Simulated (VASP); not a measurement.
# Si13Ge3 (Cm) in VASP: further runs

Runs on Si13Ge3. Level: PBEsol. Tasks: relaxation of cell and atoms.

All numbers are computed with VASP 6.6.1; they aren't measurements. Logs are shortened: lines on timing, memory, paths and dates and some standing lists are left out, and cuts for length are marked.

**1. Starting point**

It takes space group Cm (No. 8, monoclinic). The conventional cell has a = 13.400 Å, b = 7.736 Å, c = 7.736 Å, α = 90.00°, β = 125.26°, γ = 90.00°. Ge (site symmetry m) is surrounded by 3 Si at 2.37 Å and 1 Ge at 2.37 Å. Ge (site symmetry m) has 4 Si at 2.37 Å as nearest neighbours. Ge (site symmetry m) has 1 Ge at 2.37 Å and 3 Si at 2.37 Å as nearest neighbours. Si (site symmetry 1) has 3 Si at 2.37 Å and 1 Ge at 2.37 Å as nearest neighbours. Si (site symmetry 1) has 4 Si at 2.37 Å as nearest neighbours. Si (site symmetry m) is surrounded by 3 Si at 2.37 Å and 1 Ge at 2.37 Å. Si (site symmetry m) has 4 Si at 2.37 Å as nearest neighbours. Si (site symmetry 1) is surrounded by 2 Ge at 2.37 Å and 2 Si at 2.37 Å.

The cell was built by a generator and needn't be a form met in nature.

**2. Relaxation of cell and atoms, PBEsol**

Contents of INCAR:

```
PREC     = Accurate       # precision mode
ENCUT    = 600            # plane-wave cutoff, eV
EDIFF    = 1E-6           # SCF threshold, eV
ISMEAR   = 0              # smearing method
SIGMA    = 0.03           # smearing width, eV
LREAL    = False          # projectors in reciprocal space
LASPH    = True           # aspherical terms in the spheres
NELM     = 80             # most SCF steps
ALGO     = Normal         # electronic algorithm
ISIF     = 3              # what is computed and relaxed
LWAVE    = False          # write WAVECAR
LCHARG   = False          # write CHGCAR
GGA      = PS             # functional
IBRION   = 2              # ionic algorithm
NSW      = 90             # ionic steps
EDIFFG   = -0.01          # ionic threshold
LUSENCCL = False
```

Contents of KPOINTS:

```
regular mesh
0
Gamma
  6 6 6
```

Contents of POSCAR:

```
Si13Ge3
1.0
    0.0000000000      5.4703762500      5.4703762500
    5.4703762500      0.0000000000      5.4703762500
    5.4703762500      5.4703762500      0.0000000000
Ge Si
3 13
Direct
    0.3750000000      0.3750000000      0.3750000000
    0.3750000000      0.3750000000      0.8750000000
    0.2500000000      0.7500000000      0.2500000000
    0.3750000000      0.8750000000      0.3750000000
    0.3750000000      0.8750000000      0.8750000000
    0.8750000000      0.3750000000      0.3750000000
    0.8750000000      0.3750000000      0.8750000000
    0.8750000000      0.8750000000      0.3750000000
    0.8750000000      0.8750000000      0.8750000000
    0.2500000000      0.2500000000      0.2500000000
    0.2500000000      0.2500000000      0.7500000000
    0.2500000000      0.7500000000      0.7500000000
    0.7500000000      0.2500000000      0.2500000000
    0.7500000000      0.2500000000      0.7500000000
    0.7500000000      0.7500000000      0.2500000000
    0.7500000000      0.7500000000      0.7500000000
```

Potentials or basis: VASP PAW PBE potentials, release 64 (Ge_d, Si).

On the command line:

```
cat potpaw_PBE.64/Ge_d/POTCAR potpaw_PBE.64/Si/POTCAR > POTCAR
mpirun -np 1 vasp_std > vasp.out
```

OUTCAR:

```text
PREC = Accurate
   ENCUT = 600
   EDIFF = 1E-6
   ISMEAR = 0
   LREAL = False
   LASPH = True
   NELM = 80
   ISIF = 3
   GGA = PS
   IBRION = 2
   NSW = 90
   EDIFFG = -0.01

 ion  position               nearest neighbor table
   1  0.375  0.375  0.375-   3 2.37  10 2.37  11 2.37  13 2.37
   2  0.375  0.375  0.875-  10 2.37  11 2.37  12 2.37  14 2.37
   3  0.250  0.750  0.250-   1 2.37   4 2.37   5 2.37   8 2.37
   4  0.375  0.875  0.375-   3 2.37  10 2.37  12 2.37  15 2.37
   5  0.375  0.875  0.875-   3 2.37  11 2.37  12 2.37  16 2.37
   6  0.875  0.375  0.375-  10 2.37  13 2.37  14 2.37  15 2.37
[... 8 lines left out ...]
  15  0.750  0.750  0.250-   4 2.37   6 2.37   8 2.37   9 2.37
  16  0.750  0.750  0.750-   5 2.37   7 2.37   8 2.37   9 2.37

  LATTYP: Found a face centered cubic cell.
 ALAT       =    10.9407525000

  Lattice vectors:

 A1 = (   0.0000000000,   5.4703762500,   5.4703762500)
 A2 = (   5.4703762500,   0.0000000000,   5.4703762500)
 A3 = (   5.4703762500,   5.4703762500,   0.0000000000)

Analysis of symmetry for initial positions (statically):
=====================================================================
 Subroutine PRICEL returns:
 Original cell was already a primitive cell.

 Routine SETGRP: Setting up the symmetry group for a
 face centered cubic supercell.

 Subroutine GETGRP returns: Found  2 space group operations
 (whereof  1 operations were pure point group operations)
 out of a pool of 48 trial point group operations.

The static configuration has the point symmetry C_1 .
 The point group associated with its full space group is C_1h.

Analysis of symmetry for dynamics (positions and initial velocities):
=====================================================================
 Subroutine PRICEL returns:
 Original cell was already a primitive cell.

 Routine SETGRP: Setting up the symmetry group for a
 face centered cubic supercell.

 Subroutine GETGRP returns: Found  2 space group operations
 (whereof  1 operations were pure point group operations)
 out of a pool of 48 trial point group operations.

The dynamic configuration has the point symmetry C_1 .
 The point group associated with its full space group is C_1h.

 Subroutine INISYM returns: Found  2 space group operations
 (whereof  1 operations are pure point group operations),
 and found     1 'primitive' translations

----------------------------------------------------------------------------------------

                                     Primitive cell

  volume of cell :     327.4022

  direct lattice vectors                    reciprocal lattice vectors
     0.000000000  5.470376250  5.470376250    -0.091401391  0.091401391  0.091401391
     5.470376250  0.000000000  5.470376250     0.091401391 -0.091401391  0.091401391
     5.470376250  5.470376250  0.000000000     0.091401391  0.091401391 -0.091401391

  length of vectors
     7.736280284  7.736280284  7.736280284     0.158311854  0.158311854  0.158311854

  position of ions in fractional coordinates (direct lattice)
     0.375000000  0.375000000  0.375000000
     0.375000000  0.375000000  0.875000000
     0.250000000  0.750000000  0.250000000
     0.375000000  0.875000000  0.375000000
     0.375000000  0.875000000  0.875000000
     0.875000000  0.375000000  0.375000000
[... 8 lines left out ...]
     0.750000000  0.750000000  0.250000000
     0.750000000  0.750000000  0.750000000

  ion indices of the primitive-cell ions
   primitive index   ion index
                 1           1
                 2           2
                 3           3
                 4           4
                 5           5
                 6           6
[... 8 lines left out ...]
                15          15
                16          16

----------------------------------------------------------------------------------------

 KPOINTS: regular mesh

Automatic generation of k-mesh.
 Grid dimensions read from file:
 generate k-points for:    6    6    6

 Generating k-lattice:

  Cartesian coordinates                     Fractional coordinates (reciprocal lattice)
    -0.015233565  0.015233565  0.015233565     0.166666667  0.000000000  0.000000000
     0.015233565 -0.015233565  0.015233565     0.000000000  0.166666667  0.000000000
     0.015233565  0.015233565 -0.015233565     0.000000000  0.000000000  0.166666667

  Length of vectors
     0.026385309  0.026385309  0.026385309

  Shift w.r.t. Gamma in fractional coordinates (k-lattice)
     0.000000000  0.000000000  0.000000000

 Subroutine IBZKPT returns following result:
 ===========================================

 Found     68 irreducible k-points:

 Following reciprocal coordinates:
            Coordinates               Weight
  0.000000  0.000000  0.000000      1.000000
  0.166667  0.000000  0.000000      2.000000
  0.000000  0.166667  0.000000      2.000000
  0.000000  0.000000  0.166667      4.000000
  0.333333  0.000000  0.000000      2.000000
[... 15 lines left out ...]
   ISTART =      0    job   : 0-new  1-cont  2-samecut
   ICHARG =      2    charge: 1-file 2-atom 10-const
   ISPIN  =      1    spin polarized calculation?
   LNONCOLLINEAR =      F non collinear calculations
   LSORBIT =      F    spin-orbit coupling
   LASPH  =      T    aspherical Exc in radial PAW
   ENCUT  =  600.0 eV  44.10 Ry    6.64 a.u.  15.45 15.45 15.45*2*pi/ulx,y,z
   NELM   =     80;   NELMIN=  2; NELMDL= -5     # of ELM steps
   EDIFF  = 0.1E-05   stopping-criterion for ELM
   LREAL  =      F    real-space projection
   EDIFFG = -.1E-01   stopping-criterion for IOM
   NSW    =     90    number of steps for IOM
   IBRION =      2    ionic relax: 0-MD 1-quasi-New 2-CG
   NFREE  =      1    steps in history (QN), initial steepest desc. (CG)
   ISIF   =      3    stress and relaxation
   ISYM   =      2    0-nonsym 1-usesym 2-fastsym
   POTIM  = 0.5000    time-step for ionic-motion
   TEBEG  =    0.0;   TEEND  =   0.0 temperature during run
   PSTRESS=    0.0 pullay stress
   NELECT =      94.0000    total number of electrons
   NUPDOWN=      -1.0000    fix difference up-down
   EMIN   =  10.00;   EMAX   =-10.00  energy-range for DOS
   EFERMI =   0.00;   METHOD = LEGACY
   ISMEAR =     0;   SIGMA  =   0.03  broadening in eV -4-tet -1-fermi 0-gaus
   EFERMI_NEDOS =   21; number of points for ismear=-14 and -15
   IALGO  =     38    algorithm
   IMIX   =      4    mixing-type and parameters
     AMIX     =   0.40;   BMIX     =  1.00
     AMIX_MAG =   1.60;   BMIX_MAG =  1.00
  volume/ion in A,a.u.               =      20.46       138.09
  Fermi-wavevector in a.u.,A,eV,Ry     =   1.080000  2.040903 15.869823  1.166399
  Thomas-Fermi vector in A             =   2.215979
   LORBIT       =      0    0 simple, 1 ext, 2 COOP (PROOUT), +10 PAW based schemes
   GGA     = PS    functional components
   LHFCALC =     F    Hartree Fock is set to
   AEXX    =    0.0000 exact exchange contribution
   IVDW    =     0    specifies the selected vdW correction
   LEPSILON=     F    determine dielectric tensor
   LRPA    =     F    only Hartree local field effects (RPA)
 conjugate gradient relaxation of ions
 non-spin polarized calculation
 Gauss-broadening in eV      SIGMA  =   0.03
  energy-cutoff  :      600.00
  volume of cell :      327.40
 maximum number of plane-waves:     10974
 NGX is ok and might be reduce to    64
   NGX = 31   NGY = 31   NGZ = 31

--------------------------------------- Ionic step        1  -------------------------------------------

 number of electron      94.0000018 magnetization

 Free energy of the ion-electron system (eV)
  ---------------------------------------------------
  ext. energy  EPLUGINS =         0.00000000
  ---------------------------------------------------
  free energy    TOTEN  =       -89.35621365 eV

  energy without entropy =      -89.35621365  energy(sigma->0) =      -89.35621365

------------------------ aborting loop because EDIFF is reached ----------------------------------------

  FORCE on cell =-STRESS in cart. coord.  units (eV):
  Direction    XX          YY          ZZ          XY          YZ          ZX
  --------------------------------------------------------------------------------------
  -------------------------------------------------------------------------------------
  Total        0.4152299      0.4152299      0.4061400     -0.0385870     -0.0432825      0.0432824
  in kB        2.0319715      2.0319715      1.9874891     -0.1888294     -0.2118075      0.2118072
  external PRESSURE =       2.0171440 kB  Pullay stress =       0.0000000 kB
[... 235 lines left out ...]
  energy  without entropy=      -89.4134906623  energy(sigma->0) =      -89.41349066

--------------------------------------- Ionic step        6  -------------------------------------------

 number of electron      94.0000001 magnetization

 Free energy of the ion-electron system (eV)
  ---------------------------------------------------
  ext. energy  EPLUGINS =         0.00000000
  ---------------------------------------------------
  free energy    TOTEN  =       -89.41361615 eV

  energy without entropy =      -89.41361615  energy(sigma->0) =      -89.41361615

 E-fermi :   5.7899     XC(G=0):  -9.6781

 val. band max:        5.6121218531   @ k =   0.0000   0.0000   0.0000
 cond. band min:       5.9877601124   @ k =   0.0000   0.0000   0.0000
 fundamental gap:      0.3756382593
 Fermi energy:         5.7899239090

 k-point     1 :       0.0000    0.0000    0.0000
  band No.  band energies     occupation
      1     -18.6784      2.00000
      2     -18.5867      2.00000
      3     -18.5863      2.00000
      4     -18.5554      2.00000
      5     -18.5547      2.00000
      6     -18.5546      2.00000
[... 1405 lines left out ...]
     55       7.8706      0.00000
     56       8.6622      0.00000

 [... further k-points ...]

------------------------ aborting loop because EDIFF is reached ----------------------------------------

  FORCE on cell =-STRESS in cart. coord.  units (eV):
  Direction    XX          YY          ZZ          XY          YZ          ZX
  --------------------------------------------------------------------------------------
  -------------------------------------------------------------------------------------
  Total       -0.0004374     -0.0004374     -0.0030659      0.0109941      0.0108897     -0.0108897
  in kB       -0.0021362     -0.0021362     -0.0149749      0.0536983      0.0531883     -0.0531885
  external PRESSURE =      -0.0064157 kB  Pullay stress =       0.0000000 kB
[... 31 lines left out ...]
  FREE ENERGIE OF THE ION-ELECTRON SYSTEM (eV)
  ---------------------------------------------------
  free  energy   TOTEN  =       -89.4136161519 eV

  energy  without entropy=      -89.4136161519  energy(sigma->0) =      -89.41361615

 reached required accuracy - stopping structural energy minimisation
```

Wall time 42 min (1 × NVIDIA H100 80GB with 1 thread of AMD EPYC 7R13 (Zen 3), shared host); peak memory 2.2 GiB.

Results:

```yaml
Free_energy: -89.4136 eV
Relaxed_volume: 20.50 Å³/atom
Relaxed_cell: a = 7.741 Å, b = 7.741 Å, c = 7.742 Å, α = 59.99°, β = 60.00°, γ = 60.00°
Space_group_after_relaxing_to_0.05_Å: Cm (No. 8)
Energy_gained_by_relaxing: 3.6 meV/atom
Ionic_steps: 6
Pressure_after_relaxing: 0.0 GPa
Largest_force_after_relaxing: 0.006 eV/Å
Band_gap_on_the_k_mesh: 0.38 eV, direct
```

Forces on the atoms (eV/Å):
```
Ge  -0.002  0.002 -0.004
Ge  -0.001  0.001  0.005
Ge   0.002 -0.002  0.004
Si  -0.002  0.001  0.000
Si  -0.001  0.002  0.000
Si   0.005 -0.002 -0.001
Si   0.002 -0.005 -0.001
Si   0.000  0.000 -0.002
Si   0.002 -0.002 -0.001
Si   0.000 -0.001  0.001
Si   0.001  0.000  0.001
Si   0.000  0.000 -0.004
Si  -0.002  0.002  0.002
Si  -0.001  0.001 -0.002
Si  -0.004  0.001  0.002
Si  -0.001  0.004  0.002
```

The path:
```tsv
step	energy change (eV)	largest force (eV/Å)	pressure (GPa)	volume (Å³)
1	0.0000	0.4833	0.20	327.40
2	-0.0541	0.1109	-0.14	328.62
3	-0.0562	0.0428	-0.24	328.93
4	-0.0570	0.0278	0.15	327.45
5	-0.0573	0.0232	0.02	327.97
6	-0.0574	0.0056	0.00	328.03
```

Final structure:
```cif
data_structure
_symmetry_space_group_name_H-M 'P 1'
_symmetry_Int_Tables_number 1
_cell_length_a 7.7413
_cell_length_b 7.7409
_cell_length_c 7.7421
_cell_angle_alpha 59.994
_cell_angle_beta 59.996
_cell_angle_gamma 59.997
_cell_volume 328.03
loop_
_atom_site_label
_atom_site_type_symbol
_atom_site_fract_x
_atom_site_fract_y
_atom_site_fract_z
_atom_site_occupancy
Ge1 Ge 0.37649 0.37062 0.37645 1
Ge2 Ge 0.37511 0.37494 0.87498 1
Ge3 Ge 0.24841 0.75443 0.24858 1
Si1 Si 0.37634 0.87632 0.37638 1
Si2 Si 0.37634 0.87632 0.87096 1
Si3 Si 0.87498 0.37489 0.37516 1
Si4 Si 0.87497 0.37489 0.87497 1
Si5 Si 0.87094 0.87634 0.37636 1
Si6 Si 0.87498 0.87515 0.87494 1
Si7 Si 0.24733 0.24736 0.25260 1
Si8 Si 0.24733 0.24736 0.75272 1
Si9 Si 0.24855 0.75404 0.74871 1
Si10 Si 0.75408 0.24853 0.24870 1
Si11 Si 0.75403 0.24855 0.74871 1
Si12 Si 0.75007 0.75013 0.24992 1
Si13 Si 0.75007 0.75013 0.74987 1
```

Levels at points of the mesh, in eV from the valence-band top:
| k point | band 43 | band 44 | band 45 | band 46 | band 47 | band 48 | band 49 | band 50 | band 51 | band 52 |
| --- | --- | --- | --- | --- | --- | --- | --- | --- | --- | --- |
| (0.00, 0.00, 0.00) | -1.20 | -1.13 | -0.02 | 0.00 | 0.00 | 0.38 | 0.44 | 0.55 | 0.66 | 0.69 |
| (0.50, 0.00, 0.00) | -2.14 | -0.92 | -0.92 | -0.69 | -0.68 | 1.24 | 1.26 | 1.27 | 1.29 | 1.60 |
| (0.00, 0.50, 0.00) | -2.21 | -0.84 | -0.84 | -0.77 | -0.75 | 1.21 | 1.30 | 1.40 | 1.42 | 1.45 |
| (0.00, 0.00, 0.50) | -2.22 | -0.84 | -0.84 | -0.76 | -0.74 | 1.22 | 1.30 | 1.40 | 1.42 | 1.45 |
| (0.50, 0.50, 0.00) | -1.86 | -1.49 | -1.41 | -1.33 | -1.28 | 0.90 | 1.07 | 2.16 | 2.23 | 2.33 |
| (0.00, 0.50, 0.50) | -1.92 | -1.45 | -1.40 | -1.34 | -1.31 | 0.95 | 1.03 | 2.20 | 2.23 | 2.32 |

Caveat: the PAW data sets were made with another functional, which shifts forces and pressure a little.

**3. Relaxation of cell and atoms, PBEsol**

Edit INCAR of step 2 so:

```diff
@@ -2,3 +2,3 @@
 ENCUT    = 600            # plane-wave cutoff, eV
-EDIFF    = 1E-6           # SCF threshold, eV
+EDIFF    = 1E-7           # SCF threshold, eV
 ISMEAR   = 0              # smearing method
@@ -15,3 +15,3 @@
 NSW      = 90             # ionic steps
-EDIFFG   = -0.01          # ionic threshold
+EDIFFG   = -0.005         # ionic threshold
 LUSENCCL = False
```

KPOINTS is that of step 2.

Contents of POSCAR:

```
Si13Ge3                                 
1.0
    0.0003513614      5.4741695526      5.4737096866
    5.4738397395      0.0006811745      5.4733798723
    5.4745209140      5.4745209140     -0.0000000000
  Ge              Si            
     3    13
Direct
     0.3764869276096275    0.3706178529860947    0.3764476097021388
     0.3751100209280218    0.3749353744079446    0.8749773023320168
     0.2484071652992686    0.7544275946894303    0.2485826200056506
     0.3763383566747043    0.8763238176176208    0.3763771156451320
     0.3763383566747043    0.8763238176176208    0.8709607100625431
     0.8749750634092320    0.3748904639137491    0.3751614906003138
     0.8749750634092320    0.3748904639137491    0.8749729820767052
     0.8709371483917520    0.8763446254773005    0.3763591130654738
     0.8749757989646312    0.8751477593347649    0.8749382208503019
     0.2473253916049709    0.2473585576904452    0.2525993523018452
     0.2473253916049709    0.2473585576904452    0.7527166984027388
     0.2485513672096253    0.7540369227808292    0.7487058550047726
     0.7540796396489776    0.2485260172450036    0.2486971715530094
     0.7540265696241091    0.2485505149453023    0.7487114577152943
     0.7500738694730864    0.7501338298448498    0.2499192972315202
     0.7500738694730864    0.7501338298448498    0.7498730034505438
```

Potentials or basis: VASP PAW PBE potentials, release 64 (Ge_d, Si).

On the command line:

```
cat potpaw_PBE.64/Ge_d/POTCAR potpaw_PBE.64/Si/POTCAR > POTCAR
mpirun -np 1 vasp_std > vasp.out
```

Run time: 21 min. Hardware: 1 × NVIDIA H100 80GB with 1 thread of AMD EPYC 7R13 (Zen 3), shared host; peak memory 2.2 GiB.

It converged, with:

| Property | Result |
| --- | --- |
| Free energy | -89.4137 eV |
| Relaxed volume | 20.50 Å³/atom |
| Relaxed cell | a = 7.742 Å, b = 7.741 Å, c = 7.743 Å, α = 59.99°, β = 60.00°, γ = 59.99° |
| Space group after relaxing (to 0.05 Å) | Cm (No. 8) |
| Energy gained by relaxing | 0.0 meV/atom |
| Ionic steps | 2 |
| Pressure after relaxing | 0.0 GPa |
| Band gap on the k mesh | 0.38 eV, direct |

Forces on the atoms (eV/Å):
```
Ge  -0.001  0.001  0.000
Ge  -0.001  0.001  0.000
Ge   0.001 -0.001  0.000
Si  -0.001  0.002  0.000
Si  -0.002  0.001  0.000
Si   0.000  0.001 -0.001
Si  -0.001  0.000 -0.001
Si  -0.001  0.001 -0.001
Si   0.000  0.000 -0.001
Si   0.001 -0.002  0.000
Si   0.002 -0.001  0.000
Si   0.001 -0.001  0.000
Si   0.000  0.000  0.001
Si   0.000  0.000  0.000
Si   0.000 -0.001  0.001
Si   0.001  0.000  0.001
```

Final structure:
```
CELL_PARAMETERS angstrom
0.00035 5.47466 5.47416
5.47397 0.00104 5.47347
5.47501 5.47501 0.00000
ATOMIC_POSITIONS crystal
Ge 0.37649 0.37060 0.37645
Ge 0.37514 0.37495 0.87496
Ge 0.24840 0.75445 0.24858
Si 0.37635 0.87631 0.37637
Si 0.37635 0.87631 0.87097
Si 0.87494 0.37492 0.37518
Si 0.87494 0.37492 0.87496
Si 0.87093 0.87634 0.37637
Si 0.87495 0.87516 0.87494
Si 0.24732 0.24737 0.25259
Si 0.24732 0.24737 0.75272
Si 0.24853 0.75402 0.74873
Si 0.75410 0.24852 0.24869
Si 0.75403 0.24853 0.74872
Si 0.75010 0.75012 0.24990
Si 0.75010 0.75012 0.74988
```

Levels at points of the mesh, in eV from the valence-band top:
```tsv
k point	band 43	band 44	band 45	band 46	band 47	band 48	band 49	band 50	band 51	band 52
(0.00, 0.00, 0.00)	-1.20	-1.13	-0.02	0.00	0.00	0.38	0.44	0.55	0.66	0.69
(0.50, 0.00, 0.00)	-2.14	-0.92	-0.92	-0.69	-0.68	1.24	1.26	1.27	1.30	1.60
(0.00, 0.50, 0.00)	-2.21	-0.84	-0.84	-0.77	-0.75	1.21	1.30	1.40	1.42	1.45
(0.50, 0.50, 0.00)	-1.86	-1.49	-1.41	-1.33	-1.28	0.90	1.07	2.17	2.22	2.33
(0.00, 0.00, 0.50)	-2.22	-0.84	-0.84	-0.76	-0.74	1.22	1.30	1.40	1.42	1.45
(0.50, 0.00, 0.50)	-1.92	-1.45	-1.40	-1.34	-1.31	0.95	1.03	2.20	2.23	2.32
```

Caveat: the PAW data sets were made with another functional, which shifts forces and pressure a little.
